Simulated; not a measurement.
Computed with DFT PBE, scalar-relativistic, plane waves, PAW. All cells share a 420 eV cutoff and Γ-centred k meshes spaced at most about 0.3 Å⁻¹ (about 0.25 or finer for metals, 2π included). No spin polarisation.

Temperature and zero-point effects are left out.

Two relaxed structures of In2Te2S:

A.

```cif
data_structure
_symmetry_space_group_name_H-M 'P-6m2'
_symmetry_Int_Tables_number 187
_cell_length_a 4.6716
_cell_length_b 4.6716
_cell_length_c 7.9932
_cell_angle_alpha 90.000
_cell_angle_beta 90.000
_cell_angle_gamma 120.000
_cell_volume 151.07
loop_
_atom_site_label
_atom_site_type_symbol
_atom_site_symmetry_multiplicity
_atom_site_Wyckoff_symbol
_atom_site_fract_x
_atom_site_fract_y
_atom_site_fract_z
_atom_site_occupancy
In1 In 2 g 0.00000 0.00000 0.72695 1
Te1 Te 1 f 0.66667 0.33333 0.50000 1
Te2 Te 1 c 0.33333 0.66667 0.00000 1
S1 S 1 e 0.66667 0.33333 0.00000 1
```

B.

```cif
data_structure
_symmetry_space_group_name_H-M 'P-3m1'
_symmetry_Int_Tables_number 164
_cell_length_a 4.1133
_cell_length_b 4.1133
_cell_length_c 10.6210
_cell_angle_alpha 90.000
_cell_angle_beta 90.000
_cell_angle_gamma 120.000
_cell_volume 155.63
loop_
_atom_site_label
_atom_site_type_symbol
_atom_site_symmetry_multiplicity
_atom_site_Wyckoff_symbol
_atom_site_fract_x
_atom_site_fract_y
_atom_site_fract_z
_atom_site_occupancy
In1 In 2 d 0.66667 0.33333 0.83842 1
Te1 Te 2 d 0.66667 0.33333 0.31431 1
S1 S 1 a 0.00000 0.00000 0.00000 1
```

Question: Which would you expect to be lower, and how large is the difference?

Answer: B is lower, by 278 meV/atom. A has space group P-6m2 (No. 187), 30.2 Å³/atom and no gap on its mesh; B has space group P-3m1 (No. 164), 31.1 Å³/atom and no gap. Counting S or Te atoms around In (for each partner element, those within 1.25 times its shortest distance or 1.15 times the sum of covalent radii, where it is the nearest in units of that sum or under 1.3; a plus sign parts groups by distance over the sum of covalent radii), A has In 6 and B has In 3+3. Both come from invented guesses.

Weakly bound directions are ill-defined at this level, which has no dispersion term (P-3m1), and this can change margins and order among such cells. These runs have no spin–orbit coupling, which can matter for Te. The zero gap of P-6m2 may come from the functional, which often closes small gaps. Cells relaxed within their symmetry can be saddle points.
